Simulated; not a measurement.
A generator proposed this cell of AlIn2Sb3.

```cif
data_structure
_symmetry_space_group_name_H-M 'P3m1'
_symmetry_Int_Tables_number 156
_cell_length_a 4.1875
_cell_length_b 4.1875
_cell_length_c 20.6668
_cell_angle_alpha 90.000
_cell_angle_beta 90.000
_cell_angle_gamma 120.000
_cell_volume 313.84
loop_
_atom_site_label
_atom_site_type_symbol
_atom_site_symmetry_multiplicity
_atom_site_Wyckoff_symbol
_atom_site_fract_x
_atom_site_fract_y
_atom_site_fract_z
_atom_site_occupancy
Al1 Al 1 b 0.33333 0.66667 0.00013 1
Al2 Al 1 b 0.33333 0.66667 0.66679 1
In1 In 1 c 0.66667 0.33333 0.16679 1
In2 In 1 c 0.66667 0.33333 0.50013 1
In3 In 1 c 0.66667 0.33333 0.83346 1
In4 In 1 b 0.33333 0.66667 0.33346 1
Sb1 Sb 1 c 0.66667 0.33333 0.29157 1
Sb2 Sb 1 c 0.66667 0.33333 0.62491 1
Sb3 Sb 1 c 0.66667 0.33333 0.95824 1
Sb4 Sb 1 b 0.33333 0.66667 0.12491 1
Sb5 Sb 1 b 0.33333 0.66667 0.45824 1
Sb6 Sb 1 b 0.33333 0.66667 0.79157 1
```

Theory: DFT PBE, scalar-relativistic, plane waves, PAW. Plane waves to 420 eV, a k mesh through Γ of 6×6×1 on the computed 12-atom cell and Gaussian smearing (0.10 eV); no spin polarisation.

Energies over the elements count from the elements' standard structures at the same level, with no fitted energy shifts.

Task: Estimate its pressure, forces and energy as it stands.

Result: The pressure is 21.3 GPa (the mean over three directions, positive in compression), the largest force is 1.70 eV/Å, and the energy is +0.33 eV/atom against the elements. The shortest distance is 2.57 Å.

Task: How much does it gain on relaxing, and where does it end?

Result: Relaxing gains about 0.45 eV/atom (the start's value is from the coarse mesh, so the gain is rough) in 10 ionic steps and ends at −0.12 eV/atom on the finer mesh. The symmetry stays P3m1 (No. 156). The volume per atom grows by 31.0 %, from 26.2 to 34.3 Å³. The shortest distance goes from 2.57 Å (Al–Sb and In–Sb) to 2.71 Å (Al–Sb). Conventional cell: a = 4.578 Å, c = 22.651 Å. Around Al on its first site lie 4 Sb at 2.71–2.77 Å; In on its first site is surrounded by 4 Sb at 2.84–2.87 Å; Sb on its first site has 4 In at 2.83–2.87 Å; 9 more sites not described.

The last run used a 12×12×2 mesh (in the run's order of axes) for its 12-atom cell and Gaussian smearing of 0.10 eV. These runs have no spin–orbit coupling, which can matter for Sb. The relaxation can't lower the symmetry of the start. Symmetry constrained the relaxation, so the result can be a saddle point. Another cell of AlIn2Sb3 relaxed alike, in I-4m2, lies 16 meV/atom lower, so this cell isn't the stable form at this level.

Wall times, where recorded: PBE single point (12 atoms), 28 s; PBE cell relaxation (3 runs, 6 to 12 atoms), 3.9 to 17 min each. They ran on one thread of Intel Xeon at 2.5 GHz (Skylake/Cascade Lake). Launch command: `dft run input.yaml --threads 1 --pin off --max-ram 2560MiB --backend cpu --events-out ev --progress --plain --runs-dir out`. This isn't a like-for-like benchmark. The hosts were shared with other jobs. The program was a development build.
